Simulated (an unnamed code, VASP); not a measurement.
BAs in VASP and in the unnamed code

The input INCAR:

```
SYSTEM = BAs
PREC     = Accurate       ! precision mode
ENCUT    = 600            ! plane-wave cutoff, eV
EDIFF    = 1E-6           ! SCF threshold, eV
ISMEAR   = -1             ! smearing method
SIGMA    = 0.08           ! smearing width, eV
LREAL    = .False.        ! projectors in reciprocal space
LASPH    = .True.         ! aspherical terms in the spheres
NELM     = 60             ! most SCF steps
ALGO     = Normal         ! electronic algorithm
ISIF     = 3              ! what is computed and relaxed
LWAVE    = .False.        ! write WAVECAR
LCHARG   = .False.        ! write CHGCAR
GGA      = PE             ! functional
IBRION   = 2              ! ionic algorithm
NSW      = 60             ! ionic steps
EDIFFG   = -0.005         ! ionic threshold
```

Contents of KPOINTS:

```
regular mesh
0
Gamma
  15 15 15
  0 0 0
```

The input POSCAR:

```
BAs
1.0
    0.0000000000      2.1544346900      2.1544346900
    2.1544346900      0.0000000000      2.1544346900
    2.1544346900      2.1544346900      0.0000000000
B As
1 1
Direct
    0.0000000000      0.0000000000      0.0000000000
    0.5000000000      0.5000000000      0.5000000000
```

Input for the unnamed code:

```yaml
crystal:
  lattice:
    - [0.0, 2.15443469, 2.15443469]
    - [2.15443469, 0.0, 2.15443469]
    - [2.15443469, 2.15443469, 0.0]
  atoms:
    - { symbol: B, position: [0.0, 0.0, 0.0] }
    - { symbol: As, position: [0.5, 0.5, 0.5] }
kpoints:
  mp_grid: { grid: [15, 15, 15] }
scf:
  occupations: { method: fermi_dirac, width: 0.08 }
hamiltonian:
  xc: pbe
  pseudopotentials: { kind: paw }
output:
  forces: true
  stress: true
relax:
  f_tol: 0.005
  max_steps: 40
  cell: {}
```

Alike in both runs: task relaxation of cell and atoms; functional PBE; k mesh 15 × 15 × 15; occupations fermi-dirac, width 0.08 eV; no spin polarisation.

|  | VASP | unnamed code |
| --- | --- | --- |
| version | VASP 6.6.1 | unnamed code |
| potentials or method | VASP PAW PBE potentials, release 64 (B, As) | PAW with the unnamed code's default frozen-core files, scalar-relativistic |
| plane-wave cutoff (eV) | 600 | 420 |
| valence electrons in the cell | 8 | 18 |

The unnamed code gave:

| Item | Value |
| --- | --- |
| relaxed volume (Å³/atom) | 12.29 |
| relaxed cell length with the largest relative difference (Å) | 3.264 |
| energy change over the relaxation (meV/atom) | -247 |

Problem. Which values does VASP return?

Solution. Relaxed volume (Å³/atom): 12.32; relaxed cell length with the largest relative difference (Å): 3.266; energy change over the relaxation (meV/atom): -257.

The two sets of potentials don't hold the same shells in valence.

Caveats: the volume moved by over 15 % (VASP).

Cost of the runs:

- unnamed code: 14 s of wall time on 1 thread of an Arm Neoverse V2, started by `dft run input.yaml --threads 1 --pin off --max-ram 2048MiB --backend cpu --events-out ev --progress --plain --runs-dir out`.

Each run was timed once on a shared host, so it is rough. The unnamed code's time covers its whole relaxation, of 8 steps. The unnamed code was a development build. These times show the scale of the cost.
